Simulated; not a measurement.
The calculation used an electronic-structure code, DFT PBE, scalar-relativistic, plane waves, PAW. Settings: cutoff 420 eV, Γ-centred meshes spaced at most about 0.3 Å⁻¹ (2π included), Gaussian smearing. No spin polarisation in the final relaxations.

Temperature and zero-point effects are left out. All come from trial cells, and lower structures may exist.

**Question.** Which of these relaxed structures of ScAl₅N₆ is the lowest in energy?
A.

```
CELL_PARAMETERS angstrom
2.09820 -6.17270 0.00000
2.09820 6.17270 0.00000
0.00000 0.00000 4.19181
ATOMIC_POSITIONS crystal
Sc 0.00000 0.00000 0.00000
Al 0.66725 0.33275 0.00000
Al 0.16918 0.83082 0.50000
Al 0.33275 0.66725 0.00000
Al 0.50000 0.50000 0.50000
Al 0.83082 0.16918 0.50000
N 0.33437 0.66563 0.50000
N 0.82562 0.17438 0.00000
N 0.00000 0.00000 0.50000
N 0.17438 0.82562 0.00000
N 0.50000 0.50000 0.00000
N 0.66563 0.33437 0.50000
```

B.

```
CELL_PARAMETERS angstrom
2.92532 0.00000 0.00000
0.00000 4.20107 0.00000
0.00000 0.00000 8.79310
ATOMIC_POSITIONS crystal
Sc 0.50000 0.50000 0.50000
Al 0.00000 0.00000 0.00000
Al 0.00000 0.00000 0.32649
Al 0.00000 0.00000 0.67351
Al 0.50000 0.50000 0.83807
Al 0.50000 0.50000 0.16193
N 0.00000 0.50000 0.31784
N 0.00000 0.50000 0.68216
N 0.50000 0.00000 0.83595
N 0.00000 0.50000 0.00000
N 0.50000 0.00000 0.16405
N 0.50000 0.00000 0.50000
```

C.

```
CELL_PARAMETERS angstrom
2.93715 0.00000 0.00000
-1.46857 2.54364 0.00000
0.00000 0.00000 14.37813
ATOMIC_POSITIONS crystal
Sc 0.00000 0.00000 0.00000
Al 0.33333 0.66667 0.82626
Al 0.66667 0.33333 0.66299
Al 0.00000 0.00000 0.50000
Al 0.33333 0.66667 0.33701
Al 0.66667 0.33333 0.17374
N 0.66667 0.33333 0.90555
N 0.00000 0.00000 0.74439
N 0.33333 0.66667 0.58148
N 0.66667 0.33333 0.41852
N 0.00000 0.00000 0.25561
N 0.33333 0.66667 0.09445
```

**Answer.** C. It has Sc and Al ordered on rock salt sites, space group P-3m1 (No. 164); the next, B, with Sc and Al ordered on rock salt sites, space group Pmmm (No. 47), lies 19 meV/atom higher. Counting N atoms around Al and Sc (those within 1.25 times the shortest such distance or 1.15 times the sum of covalent radii), the lowest and the next both have Sc 6, Al 6.

Cells relaxed within their symmetry can be saddle points. Some types were kept out of the candidates beforehand, so the set may lack a known form.

Cost: 3 of the runs behind this (PBE cell relaxation; inputs of 12 atoms) needed 82 s to 2 min of wall time each, on one thread of Intel Xeon at 2.5 GHz (Skylake/Cascade Lake). Launch command: `dft run input.yaml --threads 1 --pin off --max-ram 2560MiB --backend cpu --events-out ev --progress --plain --runs-dir out`. The hosts were shared, and the program was a development build.
